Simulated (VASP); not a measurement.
A run of VASP 6.6.1:

INCAR

```
SYSTEM = CdO
ALGO = Fast
EDIFF = 1E-7
EDIFFG = -0.002
ENCUT = 520
GGA = PE
IBRION = 2
ISIF = 3
ISMEAR = 0
LASPH = .TRUE.
LCHARG = .FALSE.
LREAL = .FALSE.
LWAVE = .FALSE.
NELM = 80
NSW = 80
PREC = Accurate
PSTRESS = 1500
SIGMA = 1.0
```

The input KPOINTS:

```
k-points
0
G
  14 14 14
  0 0 0
```

POSCAR

```
CdO                                     
1.0
    2.5595153742      0.0000000000      0.0000000000
    0.0000000000      2.5595153742      0.0000000000
    0.0000000000     -0.0000000000      2.5595153742
  Cd              O             
     1     1
Direct
     0.0000000000000000    0.0000000000000000    0.0000000000000000
     0.5000000000000000    0.5000000000000000    0.5000000000000000
```

Potentials or basis: VASP PAW PBE potentials, release 64 (Cd, O).

Run with:

```bash
$ cat potpaw_PBE.64/Cd/POTCAR potpaw_PBE.64/O/POTCAR > POTCAR
$ mpirun -np 1 vasp_std > vasp.out
```

Hardware: 1 thread of Intel(R) Xeon(R) 6975P-C (Granite Rapids), on a shared host.

Q: How long does it take, and how much memory?

A: It took 17 s on 1 thread of Intel(R) Xeon(R) 6975P-C (Granite Rapids), on a shared host, peak memory 0.14 GiB. Counts: scf iterations 25, k points 120, ion steps 3.
